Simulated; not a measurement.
## Calculated with an electronic-structure code: K₂TeCl₆, settings compared

Launch command:

```bash
dft run input.yaml --threads 1 --pin off --max-ram 2560MiB --backend cpu --events-out ev --progress --plain --runs-dir out
```

input.yaml:

```yaml
crystal:
  lattice:
    - [0.0, 5.036876, 5.036876]
    - [5.036876, 0.0, 5.036876]
    - [5.036876, 5.036876, 0.0]
  atoms:
    - { symbol: K, position: [0.25, 0.25, 0.25] }
    - { symbol: K, position: [0.75, 0.75, 0.75] }
    - { symbol: Te, position: [0.0, 0.0, 0.0] }
    - { symbol: Cl, position: [0.76, 0.24, 0.24] }
    - { symbol: Cl, position: [0.24, 0.76, 0.24] }
    - { symbol: Cl, position: [0.24, 0.76, 0.76] }
    - { symbol: Cl, position: [0.76, 0.24, 0.76] }
    - { symbol: Cl, position: [0.24, 0.24, 0.76] }
    - { symbol: Cl, position: [0.76, 0.76, 0.24] }
  symmetry: { tolerance: 0.0003 }
kpoints:
  mp_grid: { grid: [3, 3, 3], shift: [0, 0, 0] }
magnetization:
  spin_polarized: false
scf:
  occupations: { method: fermi_dirac }
hamiltonian:
  pseudopotentials: { kind: paw }
  xc: r2scan
basis:
  ecutwfc: 500
output:
  forces: true
  stress: true
  eigenvalues: true
```

Origin of the cell: a known structure type with other elements, at an estimated volume, so it need not be a known compound.

The smearing width isn't typed, so it takes its default of 0.1 eV.

Output of this run (shortened):

```
SCF iter   1: F=—  HF=-16593.175420 eV  Δρ=4.37e-3  dr2=4.51e-2  dr2_τ=3.71e-2
SCF iter   2: F=—  HF=-16593.242958 eV  Δρ=2.23e-3  dr2=7.99e-3  dr2_τ=2.70e-4  defer=6
SCF iter   3: F=—  HF=-16593.241503 eV  Δρ=4.53e-4  dr2=3.44e-4  dr2_τ=4.55e-5  defer=6
SCF iter   4: F=—  HF=-16593.241504 eV  Δρ=1.02e-4  dr2=2.37e-5  dr2_τ=1.62e-6  defer=6
SCF iter   5: F=—  HF=-16593.241425 eV  Δρ=2.01e-5  dr2=2.11e-6  dr2_τ=1.06e-7  defer=6
SCF iter   6: F=—  HF=-16593.241426 eV  Δρ=8.03e-6  dr2=2.88e-7  dr2_τ=2.71e-8  defer=6
SCF iter   7: F=-16593.241426 eV  HF=-16593.241426 eV  Δρ=2.08e-6  dr2=2.14e-8  dr2_τ=6.79e-10
SCF 1 converged in 7 iterations: F = -16593.241426 eV  dr2 = 2.14e-8
SCF converged after 7 iterations
Free energy (F): -16593.241426 eV
Harris-Foulkes:  -16593.241426 eV  (|F-HF|=7.46e-10)
Internal energy: -16593.241425 eV  (E = F + TS)
E sigma→0 (E₀):  -16593.241425 eV
Entropy (-TS):   -0.000001 eV (-0.000 meV/atom)
Fermi energy:    5.053597 eV
--- Per-component energies (eV) ---
  E_band       = -742.164321
  E_kinetic    = 1660.543941
  E_local      = -4889.143702  (includes V_loc(G=0)·N_el)
  E_nonlocal   = -115.828295
  E_hartree    = 2118.340855
  E_xc         = -1011.275927
  E_vxc        = -1298.744626  (∫ρ·V_xc dr)
  E_paw        = -10258.714602  (= ΣΔE_a)
  E_vpaw       = -408.569535  (= ΣTr[D̂ρ^β])
  E_aug_tail   = 0.000169  (compensation charges beyond the density's cutoff)
  E_vtau       = 72.889824  (kinetic-family band-sum trace: ∫τ·v_τ [+ j·A + Jᵃ·Aᵃ] dr)
  E_ewald      = -4096.237908
  E_core_change = -0.925955  (= ΣΔE_core)
  E_smearing   = -0.000001  (= −TS)
  Σ components = -16593.241426   (vs F -16593.241426, Δ=0.00e0)
--- Forces (eV/Å), atoms counted from 1 ---
  atom   1  K     -0.000000     0.000000     0.000000
[… 3 lines left out …]
  atom   5  Cl     0.000000     1.749973     0.000000
  atom   6  Cl    -1.749973     0.000000     0.000000
  atom   7  Cl    -0.000000    -1.749973    -0.000000
  atom   8  Cl    -0.000000    -0.000000     1.749973
  atom   9  Cl    -0.000000     0.000000    -1.749973
  max |Σ_I F_I| component: 1.35e-15 eV/Å
--- Stress (GPa, compression-positive) ---
        4.900936       0.000000       0.000000
        0.000000       4.900936      -0.000000
        0.000000       0.000000       4.900936
  P = ⅓ Tr σ = 4.9009 GPa (49.009 kbar)
```

The same input was run again with these changes:

1. `scf.lower_state_search` default → light; `scf.initial_density.chi_scale` default → 0.0; `basis.ecutwfc` 500 → "25.7 Ry"
2. `hamiltonian.pseudopotentials` { kind: paw } → { kind: nc, accuracy: standard }; `accuracy` default → medium
3. `scf.occupations.method` fermi_dirac → cold; `scf.occupations.width` default → 0.01
4. `scf.mixing.preconditioner` default → none

```csv
run,end,SCF iterations,P (GPa),max force component (eV/Å),gap on mesh (eV),moment (μB),ΔE(σ→0) (meV/atom)
base,converged,7,4.90,1.750,3.07,–,0
1,converged,8,4.90,1.752,3.07,–,2.25
2,converged,9,4.57,1.682,3.19,–,–
3,converged,7,4.90,1.750,3.07,–,0.00
4,converged,7,4.90,1.750,3.07,–,0.00
```

Energies are compared only where functional, datasets, charge and starting cell are the same.

Caveats of the base run: no spin-orbit coupling, though heavy elements are present.

Run 1: the cutoff lies below the datasets' advice.
Run 2: the cutoff lies below the datasets' advice; the norm-conserving files were made for PBE, not for this functional.

The base run ran for 7.4 s of wall time on 1 CPU thread(s) of a shared host, from the program's own first density.
